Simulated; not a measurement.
All numbers below come from DFT PBE, scalar-relativistic, plane waves, PAW. Settings: cutoff 420 eV, Γ-centred meshes spaced at most about 0.3 Å⁻¹ (2π included), Gaussian smearing. No spin polarisation in the final relaxations.

These are static total energies at zero pressure. All come from trial cells, and lower structures may exist.

Question: Which of these relaxed structures of TlF is the lowest in energy?
1. Space group F-43m (No. 216), cubic, a = 6.160 Å. Tl is surrounded by 4 F at 2.67 Å; around F lie 4 Tl at 2.67 Å.
2. Space group P4_2/mmc (No. 131), tetragonal, a = 3.955 Å, c = 7.269 Å. Tl is surrounded by 4 F at 2.69 Å; F is surrounded by 4 Tl at 2.69 Å.

Answer: 1. It has the zinc blende type, space group F-43m (No. 216); the next, 2, with space group P4_2/mmc (No. 131), lies 68 meV/atom higher. Counting F atoms around Tl (those within 1.25 times the shortest such distance or 1.15 times the sum of covalent radii; the shortest distance is added where it is long for a bond), the lowest and the next both have Tl 4 from 2.7 Å.

These runs have no spin–orbit coupling, which can matter for Tl. Cells relaxed within their symmetry can be saddle points. The part of the Crystallography Open Database at hand lists TlF in space groups No. 28, 57, 69, 129, 139; no cell shown has one of them. Some candidate types were left out of the draw beforehand, so a known form may be missing.

Of two of the runs behind this (PBE cell relaxation; inputs of 2 to 4 atoms), the shorter took 4.8 s of wall time and the longer 30 s, on one thread of Arm Neoverse V1. Launch command: `dft run input.yaml --threads 1 --pin off --max-ram 2048MiB --backend cpu --events-out ev --progress --plain --runs-dir out`. The hosts were shared, so the times are rough. The program was a development build.
